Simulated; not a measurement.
# Calculated S-33 NMR of the central transition for SnS under strain

Cell: an entry of the Crystallography Open Database (COD), relaxed with PBE at fixed cell and then changed (z stretched by 2 %, ions relaxed).

```
CELL_PARAMETERS angstrom
11.32000 0.00000 0.00000
0.00000 4.05000 0.00000
0.00000 0.00000 4.32684
ATOMIC_POSITIONS crystal
Sn 0.12046 0.25000 0.11906
Sn 0.37954 0.75000 0.61906
Sn 0.62046 0.25000 0.38094
Sn 0.87954 0.75000 0.88094
S 0.85147 0.25000 0.47674
S 0.64853 0.75000 0.97674
S 0.35147 0.25000 0.02326
S 0.14853 0.75000 0.52326
```

Sites (sets of like atoms) are named by element and the number of their first atom in this list.

Computed with an electronic-structure code: DFT, PBE, plane waves and PAW, scalar-relativistic, 420 eV cutoff, Γ-centred 4×11×10 k-points, Fermi–Dirac smearing 0.02 eV.

S-33 has I = 3/2 and Q = -69.40 mb (Pyykkö 2018); at 9.4 T its Larmor frequency is ν₀ = 30.8 MHz. Only the quadrupole interaction is simulated: positions count from each site's isotropic chemical shift, and shift anisotropy, dipolar and J coupling are left out.

Task: Simulate the second-order pattern (static powder, Gaussian broadening 7 kHz) of site S (3 Sn at 2.65–2.69 Å; also 2 Sn at 3.29 Å).

Result: The calculation gives C_Q = 5.46 MHz and η = 0.07, so ν_Q = 2.73 MHz and the centre of gravity lies at -789 ppm (-24.3 kHz).

| offset (kHz) | height |
| --- | --- |
| -94.0 | 1 |
| -87.5 | 28 |
| -81.0 | 80 |
| -74.6 | 100 |
| -68.1 | 74 |
| -61.6 | 57 |
| -55.1 | 50 |
| -48.6 | 45 |
| -42.1 | 43 |
| -35.7 | 40 |
| -29.2 | 39 |
| -22.7 | 38 |
| -16.2 | 38 |
| -9.7 | 37 |
| -3.2 | 36 |
| 3.2 | 31 |
| 9.7 | 31 |
| 16.2 | 33 |
| 22.7 | 37 |
| 29.2 | 43 |
| 35.7 | 58 |
| 42.1 | 85 |
| 48.6 | 36 |
| 55.1 | 1 |

At S V_zz stands upright on the plane through its three neighbours (within 12°).

Without spin–orbit coupling (the program notes it for Sn) the gradients can shift by some per cent, and by up to a factor of two, as the program warns.

The relaxation (5 steps) took 3.2 min of wall time (3.2 min of CPU time) and 1.1 GiB at its peak, on 1 thread of Intel Xeon Platinum 8488C (Sapphire Rapids) (x86_64; 16 cores open to the job, memory cap 3.0 GiB, no GPU), a shared host with a load of 0.6 a core.
